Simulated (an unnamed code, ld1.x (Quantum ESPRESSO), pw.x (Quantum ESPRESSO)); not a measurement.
## carbon: does the PAW potential hold in the solid?

carbon (C), PAW, made with ld1.x (Quantum ESPRESSO) 7.5 (LDA (PW92), scalar-relativistic). Core [He], reference 2s2 2p2. Waves: 2s (bound): rcut 1.10, rcutus 1.40 bohr; 2s channel at -0.65 Ry: rcut 1.10, rcutus 1.40 bohr; 2p (bound): rcut 1.90, rcutus 2.35 bohr; 2p channel at 0.2 Ry: rcut 1.90, rcutus 2.35 bohr; 3d channel at 0.5 Ry: rcut 2.00, rcutus 2.40 bohr; 3d channel at 3.15 Ry: rcut 2.00, rcutus 2.40 bohr. Local part: all-electron potential smoothed inside 2.25 bohr (lloc = -1). Core correction: none. Augmentation charge: BESSEL, radius 0.80 bohr.

Crystal test: bcc C in pw.x 7.5, no spin, 18³ k-points, Fermi–Dirac smearing 0.01 Ry, cutoffs 40/320 Ry. The reference is all-electron LAPW (unnamed code) with the same functional, mesh and smearing; V0 and B0 come from Birch–Murnaghan fits to the pressures at five volumes. Errors are pseudo minus all-electron; Δ is the rms difference of the E(V) curves that follow from these fits, minima aligned, over ±6 % about the mean V0. Mesh and smearing are coarse, so the numbers serve the comparison and aren't converged zero-temperature values; the lattice is a test structure that the element need not adopt.

| V (Å³/atom) | P all-electron (GPa) | P pseudo (GPa) |
| --- | --- | --- |
| 5.884 | 18.18 | 21.74 |
| 6.039 | 10.98 | 14.11 |
| 6.194 | 4.60 | 7.37 |
| 6.349 | -1.05 | 1.42 |
| 6.504 | -6.05 | -3.82 |

All-electron: a0 = 2.329 Å (V0 = 6.32 Å³/atom), B0 = 221.9 GPa.

Pseudopotential: mean pressure error (GPa): +2.83; a0 (Å): 2.338; a0 error (%): +0.37; B0 error (%): +0.5; Δ (meV/atom): 3.5. The largest radius (2.40 bohr) exceeds half the bond length (1.89 bohr), so the spheres overlap, which is one possible source of error among others. Atomic configuration tests: test run stopped at test 2 of 9 (negative rho).

Q: At the middle volume, how do free energy and pressure move when the wave cutoff is lowered (ecutrho held at 320 Ry)?

A:

```
cutoff (Ry)  shift of F (meV/atom)  shift of P (GPa)
         18                  +30.5             -1.46
         24                   +6.3             -0.42
         32                   +1.7             -0.15
```

The run at the middle volume (195 k-points, 7 iterations) took about 2.8 s on one core of a shared host (Neoverse-V2, 96 threads, 742 GiB, load 46).
